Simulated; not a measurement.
## AlB2-type BaAu2

Level of theory: DFT, PBE, scalar-relativistic, no spin polarisation; plane waves to 420 eV with PAW datasets, 6×6×3 k-mesh, Gaussian smearing of 0.05 eV; PAW files: the program's generated set soft_2.

```xyz
6
Lattice="4.8847 0.0000 0.0000 -2.4424 4.2303 0.0000 0.0000 0.0000 8.4406" Properties=species:S:1:pos:R:3 pbc="T T T"
Ba    0.0000    0.0000    0.0000
Au    0.0000    2.8202    2.1101
Au    2.4424    1.4101    2.1101
Ba    0.0000    0.0000    4.2203
Au    0.0000    2.8202    6.3304
Au    2.4424    1.4101    6.3304
```

The start was a prototype's sites filled with these elements; the Crystallography Open Database holds the compound in this structure.

The cell above (space group P6/mmm at a tolerance of 0.05 Å) comes from a relaxation within its symmetry on a finer mesh. All atoms were then moved at random (spread 0.05 Å) and the cell was relaxed without symmetry.

A non-hydrostatic stress of up to 0.7 GPa remains in this cell.

What does it relax into?

It returns: the energy ends 1.8 meV/atom under the undisturbed cell and space group P6/mmm is found again (tolerance 0.05 Å). The test covers only distortions that fit this cell.

```json
{"step (a selection, trial steps included)": "1", "E − E(end) (meV/atom)": "19.3"}
{"step (a selection, trial steps included)": "2", "E − E(end) (meV/atom)": "2.2"}
{"step (a selection, trial steps included)": "3", "E − E(end) (meV/atom)": "0.2"}
{"step (a selection, trial steps included)": "4", "E − E(end) (meV/atom)": "0.0"}
{"step (a selection, trial steps included)": "5", "E − E(end) (meV/atom)": "0.0"}
```

These numbers lack spin–orbit coupling. The k-mesh is coarse, so small energy differences aren't converged.

Wall-clock times with 6 atoms in the input, where recorded: PBE single point, 4.7 s; PBE cell relaxation, 2.7 min. They ran on 2 threads of Arm Neoverse V2. Launch command: `dft run input.yaml --threads 2 --pin off --max-ram 2662MiB --backend cpu --events-out ev --progress --plain --runs-dir out`. The times give a sense of scale, and aren't a controlled comparison. The hosts were shared, and the program was a development build.
